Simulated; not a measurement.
# TiO: LAPW beside PAW

Aim: solve TiO at one geometry with LAPW, all electrons, PAW with frozen cores and datasets made for this crystal, and see where they agree.

Method: DFT PBE, scalar-relativistic.

1 further run of the same task is left out (set aside as unsound or not needed).

### Step 1. The structure to begin with

Symmetry: Fm-3m, No. 225, cubic system. The conventional cell has a = 4.281 Å, b = 4.281 Å, c = 4.281 Å, α = 90.00°, β = 90.00°, γ = 90.00°. Around Ti (site symmetry m-3m) lie 6 O at 2.14 Å. O (site symmetry m-3m) is surrounded by 6 Ti at 2.14 Å.

As a file:

```cif
data_structure
_symmetry_space_group_name_H-M 'Fm-3m'
_symmetry_Int_Tables_number 225
_cell_length_a 4.2811
_cell_length_b 4.2811
_cell_length_c 4.2811
_cell_angle_alpha 90.000
_cell_angle_beta 90.000
_cell_angle_gamma 90.000
_cell_volume 78.46
loop_
_atom_site_label
_atom_site_type_symbol
_atom_site_symmetry_multiplicity
_atom_site_Wyckoff_symbol
_atom_site_fract_x
_atom_site_fract_y
_atom_site_fract_z
_atom_site_occupancy
Ti1 Ti 4 a 0.00000 0.00000 0.00000 1
O1 O 4 b 0.50000 0.00000 0.00000 1
```

The file gives the conventional cell by its symmetry; the runs use the cell typed in the input.

The cell was relaxed by PAW from a hypothetical start (rocksalt type); it needn't be the stable phase of this composition.

Atoms are numbered in the order of the input: Ti1, O2.

### Step 2. LAPW, all electrons

File input.yaml:

```yaml
crystal:
  lattice:
    - [0.0, 2.1405642408, 2.1405642408]
    - [2.1405642408, 0.0, 2.1405642408]
    - [2.1405642408, 2.1405642408, 0.0]
  atoms:
    - { symbol: Ti, position: [0.0, 0.0, 0.0] }
    - { symbol: O, position: [0.5, 0.5, 0.5] }
kpoints:
  mp_grid: { grid: [14, 14, 14] }
  band_path:
    path:
      - [0.0, 0.0, 0.0]
      - [0.5, 0.0, 0.5]
      - [0.625, 0.25, 0.625]
      - [0.375, 0.375, 0.75]
      - [0.0, 0.0, 0.0]
      - [0.5, 0.5, 0.5]
      - [0.5, 0.25, 0.75]
      - [0.5, 0.0, 0.5]
    npoints: 8
scf:
  occupations: { method: fermi_dirac, width: 0.05 }
hamiltonian:
  xc: pbe
  pseudopotentials: { kind: all_electron, lapw: { basis_error: 0.0005 } }
output:
  forces: true
  stress: true
  eigenvalues: true
  fatbands: true
  populations: true
  dos: { projected: true, de: 0.2, e_range: [-14, 8] }
```

Standard output:

```text
Ti: projections on atomic orbitals take those of the free atom 1s2 2s2 2p6 3s2 3p6 3d2 4s2, of charge +0.00 (hamiltonian.pseudopotentials.projection_atoms)
O: projections on atomic orbitals take those of the free atom 1s2 2s2 2p4, of charge +0.00 (hamiltonian.pseudopotentials.projection_atoms)
LAPW: plane waves up to 9.902 Å⁻¹, error target 5.0e-4 eV per atom; small_component_spin mean_spin; O in spheres of 0.987 Å, 8 of its electrons in bands, Dirac shells []; Ti in spheres of 1.153 Å, 20 of its electrons in bands, Dirac shells []
Engine: dft
Pseudopotentials: kind: all_electron
Pseudopotential: Ti, LAPW, valence charge 20, Koelling and Harmon's equation, gaussian nucleus
Pseudopotential: O, LAPW, valence charge 8, Koelling and Harmon's equation, gaussian nucleus
Functional definition: PBE
  parameter kappa = 0.804
  parameter beta = 0.06672455060314922
  exchange = pbe_x(kappa = kappa, mu = beta*pi^2/3)
  correlation = pbe_c(beta = beta)
Crystal: 2 atoms, lattice volume = 19.616 Å³
Basis set: ecut = 373.56632274963283 eV, 331 PW (Γ), exchange–correlation at level 2
Bands: 18, of which v1, the nominal top of the filled ones, is band 14 counted from 1 (13 counted from 0)
Symmetry: 48 space group operations
Space group: Fm-3m (ITA 225), of the structure as read, at distance tolerance 2.7e-5 Å
k-points: 104 of 2744
Non-local potential: Ti, projectors of the file, none
Non-local potential: O, projectors of the file, none
Initial density: superposition of atomic densities (chi_scale 0.1, normalization cell, long waves kept (reshape's long-wave potential 0.00 eV rms))
Initial wavefunctions: plane waves of lowest kinetic energy (no species holds an atomic orbital)
Functional: x = pbe(κ = 0.804, μ = 0.2195149727645171), c = pbe(β = 0.06672455060314922)
iter 1 solved again at ethr=6.90e-3 eV; its pass at ethr=1.00e-1 eV (dr2=1.93e0 eV) is discarded
SCF iter   1: F=—  HF=-25284.886001 eV  |F-HF|=—  |Δ(HF+E_count)|=         —  Δρ=9.46e-2  dr2=1.93e0  ethr=6.90e-3  ⟨swp⟩=2.0  Hψ=11897  notcnv=0
preconditioner: auto → none  [metal: Δε(μ)=0.015 eV  Ē_g=12.507 eV  σ=0.050 eV  W_gap=0.07  n_scr=8 (ndim 8)  ℏωp=26.5 eV  f_vac=0.000  D(μ)=1.31/eV (n_scr^D=14)  sad-step TF]
iter 2 solved again at ethr=7.66e-5 eV; its pass at ethr=6.90e-3 eV (dr2=2.15e-2 eV) is discarded
SCF iter   2: F=—  HF=-25283.960195 eV  |F-HF|=—  |Δ(HF+E_count)|=   9.26e-1  Δρ=1.62e-2  dr2=2.15e-2  ethr=7.66e-5  ⟨swp⟩=2.4  Hψ=21516  notcnv=0
automatic band count: the SCF goes on with 22 bands, as 18 were too few: the levels above may hold too much charge
SCF iter   3: F=—  HF=-25283.804284 eV  |F-HF|=—  |Δ(HF+E_count)|=   1.56e-1  Δρ=1.44e-2  dr2=4.80e-2  ethr=7.66e-5  ⟨swp⟩=3.0  Hψ=7406  notcnv=0
SCF iter   4: F=—  HF=-25283.807730 eV  |F-HF|=—  |Δ(HF+E_count)|=         —  Δρ=4.47e-3  dr2=4.61e-3  ethr=7.66e-5  ⟨swp⟩=2.0  Hψ=6708  notcnv=0
the basis was enlarged: its passes take 732.3 KiB over the memory plan, 1 of 1 planned eigensolver slots
SCF iter   5: F=—  HF=-25283.804459 eV  |F-HF|=—  |Δ(HF+E_count)|=   3.27e-3  Δρ=1.59e-3  dr2=5.88e-4  ethr=1.65e-5  ⟨swp⟩=2.0  Hψ=6188  notcnv=0
SCF iter   6: F=—  HF=-25283.804170 eV  |F-HF|=—  |Δ(HF+E_count)|=   2.89e-4  Δρ=4.81e-4  dr2=5.11e-5  ethr=2.10e-6  ⟨swp⟩=2.0  Hψ=6188  notcnv=0
SCF iter   7: F=—  HF=-25283.804159 eV  |F-HF|=—  |Δ(HF+E_count)|=   1.11e-5  Δρ=8.78e-5  dr2=1.67e-6  ethr=1.82e-7  ⟨swp⟩=2.0  Hψ=6188  notcnv=0
SCF iter   8: F=-25283.804158 eV  HF=-25283.804158 eV  |F-HF|=5.34e-9  |Δ(HF+E_count)|=   6.67e-7  Δρ=4.59e-6  dr2=4.15e-9  ethr=5.96e-9  ⟨swp⟩=2.0  Hψ=6188  notcnv=0
SCF 1 converged in 8 iterations: F = -25283.804158 eV  dr2 = 4.15e-9
NSCF: frozen V_eff on 57 k-points
SCF converged after 8 iterations
Free energy (F): -25283.804158 eV
Harris-Foulkes:  -25283.804158 eV  (|F-HF|=5.34e-9)
Internal energy: -25283.794312 eV  (E = F + TS)
E sigma→0 (E₀):  -25283.799235 eV
Entropy (-TS):   -0.009846 eV (-4.923 meV/atom)
Fermi energy:    17.867657 eV
--- Per-component energies (eV) ---
  E_band       = -4631.117241
  E_kinetic    = 25504.216496
  E_xc         = -1383.404382
  E_electrostatic = -49404.606427  (all electrons and nuclei)
  E_smearing   = -0.009846  (= −TS)
  E_closure    = 0.000000  (closes the sum)
  E_atoms      = -25267.524554  (free atoms, spherical and without spin; not in F)
  Σ components = -25283.804158   (vs F -25283.804158, Δ=0.00e0)
  Basis errors (estimates in eV, not in F): energy 1.5e-4 per atom: plane waves 1.3e-4 (7.2e-5 summed), levels above the bands 1.6e-139, relativity 1.6e-8, radial functions 2.0e-5, core shells 5.0e-16; eigenvalues (radial functions only) 3.8e-6; not estimated: angular momenta, meshes, grids; target (lapw.basis_error) 5.0e-4; muffin-tin radii O 0.987 Å, Ti 1.153 Å
--- Forces (eV/Å), atoms counted from 1 ---
  atom   1  Ti    -0.00000000    -0.00000000     0.00000000
  atom   2  O      0.00000000    -0.00000000    -0.00000000
  max |Σ_I F_I| component: 2.01e-30 eV/Å
--- Stress (GPa, compression-positive) ---
       -0.023003      -0.000000       0.000000
       -0.000000      -0.023003       0.000000
        0.000000       0.000000      -0.023003
  P = ⅓ Tr σ = -0.0230 GPa (-0.230 kbar)
--- Band table (eV; the first three rows and the last of 104) ---
  k-point 0: bands = ["-514.2401", "-491.1384", "-421.5299", "-421.5299", "-421.5299", "-40.1866", "-16.2383", "-16.2383", "-16.2383", "-4.4540", "12.2100", "12.2100", "12.2100", "16.8471", "16.8471", "16.8471", "18.1507", "18.1507", "18.6194", "30.0902", "36.7869", "36.7869"]
  k-point 1: bands = ["-514.2401", "-491.1384", "-421.5299", "-421.5299", "-421.5299", "-40.1822", "-16.2737", "-16.2408", "-16.2408", "-4.3875", "11.9095", "12.0615", "12.0615", "16.8973", "16.9458", "16.9458", "18.3482", "18.3482", "18.9068", "30.1764", "36.5924", "36.6407"]
  k-point 2: bands = ["-514.2401", "-491.1384", "-421.5299", "-421.5299", "-421.5299", "-40.1696", "-16.3715", "-16.2480", "-16.2480", "-4.2004", "11.1737", "11.6893", "11.6893", "17.0280", "17.2171", "17.2171", "18.8743", "18.8743", "19.6404", "30.2372", "36.1176", "36.1176"]
  k-point 103: bands = ["-514.2401", "-491.1384", "-421.5299", "-421.5299", "-421.5299", "-40.0666", "-16.6252", "-16.5556", "-16.4714", "-3.4943", "10.0297", "10.1692", "10.3242", "16.9969", "18.1386", "19.5790", "19.8203", "20.7180", "27.2757", "28.2952", "28.4145", "32.2247"]
--- Löwdin populations: 2 sites ---
  site symbol       q [e]
     0     Ti     21.2220
     1      O      8.7043
  spilling = 0.002456 (of n_electrons = 30.000000)
```

It took 33 s on 1 thread, shared host.

Result: pressure -0.02 GPa; no gap.

Levels at the path's labelled points, in eV from the Fermi level:

| point | band 11 | band 12 | band 13 | band 14 | band 15 | band 16 | band 17 |
| --- | --- | --- | --- | --- | --- | --- | --- |
| Γ | -5.66 | -5.66 | -5.66 | -1.02 | -1.02 | -1.02 | 0.28 |
| X | -8.12 | -6.40 | -6.40 | -3.49 | 1.34 | 1.79 | 1.95 |
| U | -7.97 | -7.96 | -7.08 | -1.57 | 1.31 | 1.55 | 2.05 |
| K | -7.97 | -7.96 | -7.08 | -1.57 | 1.31 | 1.55 | 2.05 |
| Γ | -5.66 | -5.66 | -5.66 | -1.02 | -1.02 | -1.02 | 0.28 |
| L | -9.79 | -7.71 | -7.71 | 0.84 | 1.12 | 1.12 | 3.76 |
| W | -7.76 | -7.71 | -7.71 | -0.28 | -0.28 | 1.72 | 1.95 |
| X | -8.12 | -6.40 | -6.40 | -3.49 | 1.34 | 1.79 | 1.95 |

States per cell in windows of 1 eV (zero at the Fermi level; grid of 0.20 eV, so sharp peaks spill over the borders):

| from | to | total | Ti 3d | O 2p |
| --- | --- | --- | --- | --- |
| -10 | -9 | 0.27 | 0.05 | 0.18 |
| -9 | -8 | 1.46 | 0.20 | 1.09 |
| -8 | -7 | 2.76 | 0.51 | 2.18 |
| -7 | -6 | 1.43 | 0.18 | 1.23 |
| -6 | -5 | 0.08 | 0.00 | 0.08 |
| -5 | -4 | 0.00 | 0.00 | 0.00 |
| -4 | -3 | 0.02 | 0.02 | 0.00 |
| -3 | -2 | 0.25 | 0.22 | 0.02 |
| -2 | -1 | 0.55 | 0.49 | 0.05 |
| -1 | 0 | 1.05 | 0.93 | 0.10 |
| 0 | 1 | 1.78 | 1.61 | 0.14 |
| 1 | 2 | 3.49 | 3.15 | 0.18 |
| 2 | 3 | 1.84 | 1.43 | 0.19 |
| 3 | 4 | 1.21 | 0.85 | 0.24 |
| 4 | 5 | 0.26 | 0.03 | 0.04 |

### Step 3. PAW with frozen cores

input.yaml: that of step 2 with these lines changed.

```diff
@@ -25,3 +25,3 @@
   xc: pbe
-  pseudopotentials: { kind: all_electron, lapw: { basis_error: 0.0005 } }
+  pseudopotentials: { kind: paw }
 output:
@@ -30,4 +30,5 @@
   eigenvalues: true
-  fatbands: true
+  efg: { contact_densities: true }
   populations: true
+  bader: true
   dos: { projected: true, de: 0.2, e_range: [-14, 8] }
```

Standard output (excerpt; [...] marks lines left out):

```text
[...]
Pseudopotentials: kind: paw
Pseudopotential: Ti, paw, valence charge 12, recommended cutoff 420 eV (normal)
Pseudopotential: O, paw, valence charge 6, recommended cutoff 420 eV (normal)
Functional definition: PBE
[...]
Crystal: 2 atoms, lattice volume = 19.616 Å³
Basis set: ecut = 420 eV, 387 PW (Γ), exchange–correlation on 48×48×48 points (8 copies of the dense FFT grid, shifted against one another)
Bands: 13, of which v1, the nominal top of the filled ones, is band 9 counted from 1 (8 counted from 0)
Symmetry: 48 space group operations
Space group: Fm-3m (ITA 225), of the structure as read, at distance tolerance 2.7e-5 Å
k-points: 104 of 2744
[...]
SCF iter   1: F=—  HF=-3069.191058 eV  |F-HF|=—  |Δ(HF+E_count)|=         —  Δρ=4.25e-3  dr2=3.59e-3  ethr=1.77e-3  ⟨swp⟩=4.8  Hψ=14065  notcnv=0
[...]
--- PAW observables at the nuclei: V_zz in 10²¹ V/m², potentials from the cell's mean, atoms counted from 1 ---
  atom   1  Ti V_zz =    +0.000000   η = 0.0000   by run symmetry: forbidden
            electrostatic potential = -2533.946495 V   contact ρ = 56777.397552 e/Å³
  atom   2  O  V_zz =    -0.000000   η = 0.0000   by run symmetry: forbidden
            electrostatic potential = -628.475441 V   contact ρ = 2155.770005 e/Å³
--- Band table (eV; the first three rows and the last of 104) ---
  k-point 0: bands = ["-40.5843", "-16.6352", "-16.6352", "-16.6352", "-4.8596", "11.8085", "11.8085", "11.8085", "16.4493", "16.4493", "16.4493", "17.7542", "17.7542", "18.2139", "29.6701", "36.3913", "36.3913"]
[...]
--- Löwdin populations: 2 sites ---
  site symbol       q [e]
     0     Ti     11.2400
     1      O      6.6839
  spilling = 0.004228 (of n_electrons = 18.000000)
--- Bader charges: 2 sites ---
  site symbol  charge [e]  shift [e]
     0     Ti      1.5153     0.0003
     1      O     -1.5153     0.0003
  estimated error of the sums over rays = 3.6e-4 e
```

Run time: 20 s. Hardware: 1 thread, shared host.

Result: pressure -0.01 GPa; no gap.

| atom | Bader charge (e) | basin volume (Å³) |
| --- | --- | --- |
| Ti1 | +1.52 | 9.11 |
| O2 | -1.52 | 10.50 |

### Step 4. Datasets made for this crystal

input.yaml: that of step 3 with these lines changed.

```diff
@@ -25,3 +25,3 @@
   xc: pbe
-  pseudopotentials: { kind: paw }
+  pseudopotentials: { kind: all_electron, datasets: crystal }
 output:
@@ -31,4 +31 @@
   efg: { contact_densities: true }
-  populations: true
-  bader: true
-  dos: { projected: true, de: 0.2, e_range: [-14, 8] }
```

Standard output (excerpt; [...] marks lines left out):

```text
[...]
band count auto-derived: 15 (N_el = 18.0; filled up to band 9; 13 by the electrons, moments and atoms)
[...]
Pseudopotentials: kind: all_electron
Pseudopotential: Ti, paw, valence charge 12, recommended cutoff 400 eV (normal), Koelling and Harmon's equation, gaussian nucleus
Pseudopotential: O, paw, valence charge 6, recommended cutoff 400 eV (normal), Koelling and Harmon's equation, gaussian nucleus
Functional definition: PBE
[...]
Crystal: 2 atoms, lattice volume = 19.616 Å³
Basis set: ecut = 400 eV, 339 PW (Γ), exchange–correlation on 40×40×40 points (8 copies of the dense FFT grid, shifted against one another)
Bands: 15, of which v1, the nominal top of the filled ones, is band 9 counted from 1 (8 counted from 0)
Symmetry: 48 space group operations
Space group: Fm-3m (ITA 225), of the structure as read, at distance tolerance 2.7e-5 Å
k-points: 104 of 2744
[...]
--- Forces (eV/Å), atoms counted from 1 ---
  atom   1  Ti    -0.00000000     0.00000000    -0.00000000
  atom   2  O      0.00000000    -0.00000000    -0.00000000
[...]
--- Stress (GPa, compression-positive) ---
       -0.022595       0.000000       0.000000
       -0.000000      -0.022595       0.000000
        0.000000       0.000000      -0.022595
  P = ⅓ Tr σ = -0.0226 GPa (-0.226 kbar)
--- PAW observables at the nuclei: V_zz in 10²¹ V/m², potentials from the cell's mean, atoms counted from 1 ---
  atom   1  Ti V_zz =    -0.000000   η = 0.0000   by run symmetry: forbidden
            electrostatic potential = -2533.881462 V   contact ρ = 56824.821975 e/Å³
  atom   2  O  V_zz =    -0.000000   η = 0.0000   by run symmetry: forbidden
            electrostatic potential = -628.524431 V   contact ρ = 2156.296825 e/Å³
--- Band table (eV; the first three rows and the last of 104) ---
  k-point 0: bands = ["-40.1867", "-16.2383", "-16.2383", "-16.2383", "-4.4539", "12.2101", "12.2101", "12.2101", "16.8471", "16.8471", "16.8471", "18.1506", "18.1506", "18.6196"]
[...]
```

Wall time 16 s (1 thread, shared host).

In short: pressure -0.02 GPa; no gap.

| atom | contact density (e/Å³) |
| --- | --- |
| Ti1 | 56824.82 |
| O2 | 2156.297 |

### Step 5. Side by side

| method | pressure (GPa) | SCF cycles, all passes |
| --- | --- | --- |
| LAPW | -0.02 | 8 |
| PAW | -0.01 | 6 |
| crystal datasets | -0.02 | 8 |

### Step 6. Summary of results

| quantity | value |
| --- | --- |
| pressure | LAPW -0.02, PAW -0.01, crystal datasets -0.02 GPa |
| gap (LAPW) | none |
| Bader charges (PAW) | Ti1 +1.52, O2 -1.52 e |

In words: The pressure is within half a GPa of zero, so the volume is close to equilibrium at this level. There is no gap at this level; the crystal is a metal here. Within 0.3 eV of the Fermi level the largest projected share is Ti 3d (91 %). The projection holds only the free atom's occupied shells (Ti 4s, Ti 3d, O 2s, O 2p in this range). In pressure, PAW differs from LAPW by +0.02 GPa. LAPW took about 1.6 times as long as PAW (33 s against 20 s, on a shared host and with the outputs that each input asks for).
